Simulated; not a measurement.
These are results of DFT PBE, scalar-relativistic, plane waves, PAW, and for the lanthanide a 4f-in-core norm-conserving potential, not measurements. Settings: cutoff 690 eV, Γ-centred meshes spaced at most about 0.3 Å⁻¹, and about 0.25 Å⁻¹ or finer for metals (2π included), Gaussian smearing. No spin polarisation in the final relaxations.

Temperature and zero-point effects are left out.

Compare these two cells of TbO, each relaxed at this level.

A.

```
Tb O
1.0
     2.97730    0.00000    0.00000
     0.00000    2.97730    0.00000
     0.00000    0.00000    2.97730
Tb O
1 1
Direct
  0.00000 0.00000 0.00000
  0.50000 0.50000 0.50000
```

B.

```
Tb O
1.0
     3.28619    0.00000    0.00000
    -1.64310    2.84593    0.00000
     0.00000    0.00000    3.12438
Tb O
1 1
Direct
  0.66667 0.33333 0.00000
  0.00000 0.00000 0.50000
```

Question: Which would you expect to be lower, and how large is the difference?

Answer: B is lower, by 0.35 eV/atom. A has the caesium chloride type, space group Pm-3m (No. 221), 13.2 Å³/atom and no gap on its mesh; B has the tungsten carbide type, space group P-6m2 (No. 187), 14.6 Å³/atom and no gap. Counting O atoms around Tb (those within 1.25 times the shortest such distance or 1.15 times the sum of covalent radii, 1.27 where that leaves under three), A has Tb 8 and B has Tb 6. The lower one is the more open, so pressure narrows the difference. Both come from invented guesses. A third cell relaxed alike, in Fm-3m, lies 263 meV/atom below the lower of the two.

In Pm-3m, P-6m2 an odd number of valence electrons (the lanthanide is held trivalent, its 4f shell in the core) allows no gap without spin; another valence of the lanthanide, a larger cell or a magnetic state could open one. A magnetic state wasn't ruled out in cells without spin, among them P-6m2. Cells relaxed within their symmetry can be saddle points.

The lanthanide is trivalent by construction, without f bands, f moments or other valences.

Run times: 3 of the runs behind this (PBE cell relaxation; inputs of 2 atoms) took 48 s to 3.5 min of wall time each, on one thread of Arm Neoverse V1. Launch command: `dft run input.yaml --threads 1 --pin off --max-ram 2560MiB --backend cpu --events-out ev --progress --plain --runs-dir out`. The hosts were shared with other jobs. The program was a development build.
